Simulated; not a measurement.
## Relaxing calcium (hcp)

Theory: DFT, r2SCAN, plane waves (500 eV) with PAW, scalar-relativistic. The PAW files were generated under PBE, with cores re-solved for the functional.

k-point mesh 9×9×5, Fermi-Dirac smearing 0.1 eV, no spin polarisation. Cell and atoms relax.

Starting structure:

```
CELL_PARAMETERS angstrom
3.95159 0.00000 0.00000
-1.97580 3.42218 0.00000
0.00000 0.00000 6.45295
ATOMIC_POSITIONS crystal
Ca 0.33333 0.66667 0.25000
Ca 0.66667 0.33333 0.75000
```

Q: What cell does the relaxation end in?

A: P6_3/mmc with a = 3.936 Å, c = 6.474 Å (c/a = 1.645); 43.44 Å³ per atom against 43.63 at the start (-0.4 %).

Q: How much energy does the relaxation gain?

A: 0.2 meV per atom.

The r2SCAN relaxation behind this (2 atoms in its input) took 27 s on one thread of Intel Xeon Platinum 8259CL (Skylake/Cascade Lake). The host was shared with other jobs. The program was a development build.
